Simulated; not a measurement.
Calculated coordination and ¹⁷O quadrupole coupling for NaTiSi2O6

Cell: a measured structure from the Crystallography Open Database (COD) whose atoms were relaxed with PBE, the cell held.

```cif
data_NaTiSi2O6
_symmetry_space_group_name_H-M 'C2/c'
_symmetry_Int_Tables_number 15
_cell_length_a 9.7020
_cell_length_b 8.8798
_cell_length_c 5.3045
_cell_angle_alpha 90.000
_cell_angle_beta 106.830
_cell_angle_gamma 90.000
loop_
_atom_site_label
_atom_site_type_symbol
_atom_site_symmetry_multiplicity
_atom_site_Wyckoff_symbol
_atom_site_fract_x
_atom_site_fract_y
_atom_site_fract_z
Na Na 4 e 0.5000 0.8012 0.7500
Ti Ti 4 e 0.5000 0.4116 0.7500
Si Si 8 f 0.2959 0.0921 0.7441
O9 O 8 f 0.1199 0.0851 0.6505
O13 O 8 f 0.3650 0.2572 0.8111
O17 O 8 f 0.3558 0.0099 0.5167
```

One atom of each set is listed; the run and its k-mesh use a cell of 20 atoms with edges of 6.58, 6.58, 5.30 Å.

Level of theory: DFT, PBE, plane waves and PAW, scalar-relativistic, collinear spin, 550 eV cutoff, Γ-centred 5×5×7 k-points, Fermi–Dirac smearing 0.05 eV. Start moments as typed (μB): 1 on each Ti, none on the rest.

Q(¹⁷O) = -25.58 mb.

(1) Rank these O sites by |C_Q|, smallest first.
A. O13: 1 Si at 1.61 Å, 1 Ti at 1.99 Å, angle 148°; also 1 Na at 2.37 Å
B. O9: 1 Si at 1.64 Å, 2 Ti at 2.09–2.11 Å; also 1 Na at 2.38 Å
C. O17: 2 Si at 1.65–1.66 Å, angle 140°; also 2 Na at 2.43–2.81 Å

## Answers

(1) B (3.23 MHz, η = 0.52), A (3.80 MHz, η = 0.11), C (5.65 MHz, η = 0.15).

At O9 V_zz points along its shortest bond, to Si (within 10°). At O13 V_zz points along the shorter of its two bonds, to Si (within 8°). At O17 V_zz runs parallel to the line that joins its two neighbours (within 2°). Like point charges on the first shell alone (each adding as 1/d³) would give the same order, so the shape of the shell goes a long way to explain it.

At this cell the principal stresses reach 5 GPa in size with PBE, which can matter for small gradients. With a gap of 0.16 eV under a smearing of 0.05 eV the band edges are partly filled, so small gradients can hang on the smearing and the k-mesh. All moments are parallel here, as the start or the cell imposes; many such compounds order antiparallel, where fields and spin densities carried over to other atoms largely cancel. The magnetic order is the one that the run reached from its start moments, not necessarily the measured one.

Time and hardware: the run behind this (20 atoms in its input) took 91 s of wall time on 4 threads of Intel Xeon Platinum 8375C (Ice Lake), with a peak memory of 2.4 GiB. The command was `dft run input.yaml --threads 4 --pin off --max-ram 8192MiB --backend cpu --events-out ev --progress --plain --runs-dir out`. The host was shared, so the time is rough. The program was a development build.
